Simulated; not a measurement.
This guess for ScTiSe3 is about to be relaxed.

```
Sc Ti Se
1.0
     4.42505    0.00000    0.00000
     0.00000    4.42505    0.00000
     0.00000    0.00000    5.94466
Sc Ti Se
1 1 3
Cartesian
  0.0000 0.0000 5.7423
  2.2125 2.2125 4.1699
  2.2125 0.0000 1.1634
  0.0000 2.2125 1.1634
  0.0000 0.0000 3.2658
```

All numbers below come from DFT PBE, scalar-relativistic, plane waves, PAW. Cutoff 420 eV, Gaussian smearing, Γ-centred meshes. Cell and atoms relax first on a coarse mesh, the cell is then made exact in the group found at 0.06 to 0.08 Å, and last on a converged mesh; the steps can't lower the symmetry of their start. Collinear spin, starting moments Ti 1.0 μB.

A guess keeps its type if space group and coordination stay and the shape of the cell changes little (axis ratios within about 15 %, angles within 6°); the volume may change.

Question: Does it keep its structure type, or change into something else?

Answer: It doesn't keep its type. The symmetry stays P4mm (No. 99). The volume per atom grows by 18.8 %, from 23.3 to 27.7 Å³. The shortest distance goes from 2.48 Å (Sc–Se) to 2.51 Å (Sc–Se). The ratio c/a of the conventional cell changes by a factor of 1.06. Counting neighbours within 15 % of an atom's shortest distance, the start has Sc 5, Se 1/2, Ti 16 and the end Sc 5, Se 1/4, Ti 4. In detail, at the end around Sc lie 5 Se at 2.51–2.64 Å; Ti has 4 Se at 2.64 Å; Se on a site of symmetry 2mm has 2 Sc at 2.64 Å and 2 Ti at 2.64 Å; 1 more site not described.

```cif
data_structure
_symmetry_space_group_name_H-M 'P4mm'
_symmetry_Int_Tables_number 99
_cell_length_a 4.5973
_cell_length_b 4.5973
_cell_length_c 6.5449
_cell_angle_alpha 90.000
_cell_angle_beta 90.000
_cell_angle_gamma 90.000
_cell_volume 138.33
loop_
_atom_site_label
_atom_site_type_symbol
_atom_site_symmetry_multiplicity
_atom_site_Wyckoff_symbol
_atom_site_fract_x
_atom_site_fract_y
_atom_site_fract_z
_atom_site_occupancy
Sc1 Sc 1 a 0.00000 0.00000 0.04048 1
Ti1 Ti 1 b 0.50000 0.50000 0.43598 1
Se1 Se 2 c 0.50000 0.00000 0.23774 1
Se2 Se 1 a 0.00000 0.00000 0.65625 1
```

The last run used collinear spin, an 8×8×6 mesh (in the run's order of axes) for its 5-atom cell and Gaussian smearing of 0.10 eV. Weakly bound directions are ill-defined at this level, which has no dispersion term. The magnetic state reached may not be the lowest. A structure relaxed within its symmetry needn't be a true minimum. Another cell of the same search, in P4mm, lies 113 meV/atom lower, so this cell isn't the stable form at this level.

In counts of neighbours, a slash parts the counts of unlike sites.

Timing: 3 of the runs behind this (PBE cell relaxation; inputs of 5 atoms) took 5.6 to 16 min of wall time each, on one thread of Intel Xeon at 2.5 GHz (Skylake/Cascade Lake). Launch command: `dft run input.yaml --threads 1 --pin off --max-ram 2560MiB --backend cpu --events-out ev --progress --plain --runs-dir out`. The hosts were shared, so the times are rough. The program was a development build.
